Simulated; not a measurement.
# CsTlCl3: a short molecular-dynamics run

All numbers below are computed with an electronic-structure code (DFT PBEsol, plane waves, PAW, scalar-relativistic, no spin polarisation).

## 1. Starting point

The cell holds 10 atoms (Cl6Cs2Tl2): a = 7.683 Å, b = 7.578 Å, c = 6.769 Å, α = 89.67°, β = 91.39°, γ = 118.28°.

Coordinates:

```
CELL_PARAMETERS angstrom
7.68089 0.14453 -0.09426
-3.71528 6.60507 0.02315
-0.08065 -0.02369 6.76892
ATOMIC_POSITIONS crystal
Cs 0.64982 0.29076 0.24310
Cs 0.30937 0.65748 0.75427
Cl 0.16306 0.83112 0.26227
Cl 0.32178 0.17127 0.74414
Cl 0.14833 0.33155 0.25289
Cl 0.84180 0.15558 0.74535
Cl 0.67339 0.83344 0.22822
Cl 0.85533 0.65352 0.75938
Tl 0.01029 0.99638 0.00059
Tl 0.99725 0.00205 0.47895
```

## 2. Molecular dynamics

Contents of input.yaml:

```yaml
crystal:
  lattice:
    - [7.680889, 0.144527, -0.094256]
    - [-3.715281, 6.605068, 0.023152]
    - [-0.080647, -0.023688, 6.768917]
  atoms:
    - { symbol: Cs, position: [0.649818, 0.290757, 0.243096] }
    - { symbol: Cs, position: [0.30937, 0.657478, 0.754274] }
    - { symbol: Cl, position: [0.163062, 0.831122, 0.262269] }
    - { symbol: Cl, position: [0.321784, 0.171274, 0.744136] }
    - { symbol: Cl, position: [0.148332, 0.331549, 0.25289] }
    - { symbol: Cl, position: [0.841796, 0.155584, 0.745351] }
    - { symbol: Cl, position: [0.673385, 0.833436, 0.228217] }
    - { symbol: Cl, position: [0.855333, 0.653517, 0.759385] }
    - { symbol: Tl, position: [0.010294, 0.996378, 0.000585] }
    - { symbol: Tl, position: [0.997249, 0.002046, 0.478954] }
kpoints:
  mp_grid: { grid: [2, 2, 2] }
magnetization:
  spin_polarized: false
scf:
  occupations: { method: gaussian, width: 0.1 }
hamiltonian:
  pseudopotentials: { kind: paw }
  xc: pbesol
basis:
  ecutwfc: 420
md:
  timestep: 1.0
  n_steps: 30
  ensemble: nve
  temperature: 300.0
  initial_velocities: maxwell_boltzmann
  seed: 570114
```

On the command line:

```
$ dft run input.yaml --threads 2 --pin off --max-ram 2560MiB --backend cpu --events-out ev --progress --plain --runs-dir out
```

What time and memory should one allow on 2 threads of an Arm CPU, shared host?

About 2.5 min, with a peak of 0.81 GiB.
